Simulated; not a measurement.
**A trial form of ScAl₃N₃**

These are results of an electronic-structure code, DFT PBE, scalar-relativistic, plane waves, PAW, not measurements. Cutoff 420 eV, Gaussian smearing, Γ-centred meshes. Cell and atoms relax first on a coarse mesh, the cell is then made exact in the group found at 0.06 to 0.08 Å, and last on a converged mesh; the steps can't lower the symmetry of their start. No spin polarisation.

The cell of ScAl₃N₃ is invented: species swapped into a database cell of Si3P3Rh (P1, No. 1), with Al on the Si sites, N on the P sites and Sc on the Rh sites. Lengths were set from tabulated atomic sizes, so they are only a guess.

```cif
data_structure
_symmetry_space_group_name_H-M 'P 1'
_symmetry_Int_Tables_number 1
_cell_length_a 4.5537
_cell_length_b 4.5715
_cell_length_c 5.1283
_cell_angle_alpha 108.889
_cell_angle_beta 108.252
_cell_angle_gamma 94.970
_cell_volume 93.80
loop_
_atom_site_label
_atom_site_type_symbol
_atom_site_fract_x
_atom_site_fract_y
_atom_site_fract_z
_atom_site_occupancy
Sc1 Sc 0.00111 0.00261 0.49968 1
Al1 Al 0.58477 0.60090 0.36324 1
Al2 Al 0.40440 0.41077 0.63390 1
Al3 Al 0.71220 0.15915 0.15868 1
N1 N 0.83953 0.29285 0.84481 1
N2 N 0.15077 0.70834 0.14727 1
N3 N 0.29282 0.83979 0.85243 1
```

Energies over the elements count from the elements' standard structures at the same level (N₂ as a molecule), with no fitted energy shifts.

Question: Which structure results?

Answer: The symmetry stays P1 (No. 1). The volume per atom shrinks by 2.9 %, from 13.4 to 13.0 Å³. The shortest distance goes from 2.05 Å (N–N) to 1.89 Å (Al–N). The end is written in a standard setting, so origin, axes and order of atoms can differ from the start's. Conventional cell: a = 4.439 Å, b = 4.668 Å, c = 5.378 Å, α = 65.0°, β = 66.3°, γ = 88.3°. Around Sc lie 3 N at 2.07–2.12 Å and 11 Al at 3.09–3.29 Å; Al on its first site has 3 N at 1.92 Å, 7 Al at 2.96–3.30 Å and 4 Sc at 3.09–3.29 Å; Al on its second site has 3 N at 1.89–1.94 Å, 6 Al at 2.96–3.21 Å and 3 Sc at 3.11–3.24 Å; around Al on its third site lie 3 N at 1.91–1.92 Å, 5 Al at 3.05–3.22 Å and 4 Sc at 3.10–3.25 Å; N on its first site is surrounded by 3 Al at 1.91–1.92 Å and 1 Sc at 2.12 Å; 2 more sites not described.

```cif
data_structure
_symmetry_space_group_name_H-M 'P1'
_symmetry_Int_Tables_number 1
_cell_length_a 4.4385
_cell_length_b 4.6679
_cell_length_c 5.3778
_cell_angle_alpha 65.002
_cell_angle_beta 66.260
_cell_angle_gamma 88.253
_cell_volume 91.12
loop_
_atom_site_label
_atom_site_type_symbol
_atom_site_symmetry_multiplicity
_atom_site_Wyckoff_symbol
_atom_site_fract_x
_atom_site_fract_y
_atom_site_fract_z
_atom_site_occupancy
Sc1 Sc 1 a 0.14703 0.41023 0.59078 1
Al1 Al 1 a 0.37674 0.13927 0.12156 1
Al2 Al 1 a 0.60776 0.89453 0.60782 1
Al3 Al 1 a 0.87557 0.67714 0.09823 1
N1 N 1 a 0.73453 0.03045 0.84604 1
N2 N 1 a 0.99057 0.80874 0.34440 1
N3 N 1 a 0.25340 0.52526 0.89118 1
```

Question: Give its energy and gap.

Answer:

| Item | Value |
| --- | --- |
| Energy over the elements | −0.92 eV/atom |
| Gap on the 8×8×8 mesh of the 7-atom cell | 0 eV (a metal) |

A negative formation energy is needed for stability but isn't enough: competing phases decide.

The last run used Gaussian smearing of 0.10 eV. A later test with randomly moved atoms came back to the same energy, though modes that don't fit the test's cell weren't probed.

Cost: 5 of the runs behind this (inputs of 7 atoms; 1 unconverged or failed) lasted 41 s to 5.5 min of wall time each (median 73 s), on one thread of Arm Neoverse V1. Among them: PBE single point (2 runs), 41 to 44 s each; PBE cell relaxation (2 runs), 73 s to 5.5 min each. Launch command: `dft run input.yaml --threads 1 --pin off --max-ram 2560MiB --backend cpu --events-out ev --progress --plain --runs-dir out`. Each time covers all that its run computed. The hosts were shared with other jobs. The program was a development build.
